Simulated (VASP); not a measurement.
Wanted: the native input for a VASP 6.6.1 run.

```yaml
Task: electric field gradients
Functional: PBE
Potentials_or_basis: VASP PAW PBE potentials, release 64 (Y_sv)
Cutoff: 520 eV
k_mesh: 11 × 11 × 11
Occupations: fermi-dirac, width 0.08 eV
Spin: no spin polarisation
Dipole_correction: no
Further_INCAR_settings: ALGO = Normal; EDIFF = 1e-08; NBANDS = 12
```

The structure of Y lies in POSCAR:

```
Y
1.0
    3.2104336525      0.0000000000      0.0000000000
    0.0000000000      3.2104336525      0.0000000000
    0.0000000000      0.0000000000      3.2104336525
Y
1
Direct
    0.0000000000      0.0000000000      0.0000000000
```

This isn't the form of Y at room conditions, which is hcp.

The cell isn't the ideal one: volume scaled by 0.95, PAW files.

One way to write it, as run:

INCAR

```
SYSTEM = Y
  PREC = Accurate
  ENCUT = 520
  EDIFF = 1E-8
  ISMEAR = -1
  SIGMA = 0.08
  LREAL = .False.
  LASPH = .True.
  NELM = 60
  ALGO = Normal
  ISIF = 2
  LWAVE = .False.
  LCHARG = .False.
  GGA = PE
  LEFG = .True.
  NBANDS = 12
```

KPOINTS

```
Automatic mesh
0
Gamma
  11 11 11
  0 0 0
```

Potentials or basis: VASP PAW PBE potentials, release 64 (Y_sv).

Command:

```bash
$ cat potpaw_PBE.64/Y_sv/POTCAR > POTCAR
$ mpirun -np 1 vasp_std > vasp.out
```

Results of the run:

| Item | Value |
| --- | --- |
| Pressure | 1.5 GPa |
| Band gap on the k mesh | none (metal or under the smearing width) |

Wall time 9.4 s on 1 thread of Intel(R) Xeon(R) Platinum 8559C (Emerald Rapids), with other jobs on the host, peak memory 0.16 GiB.
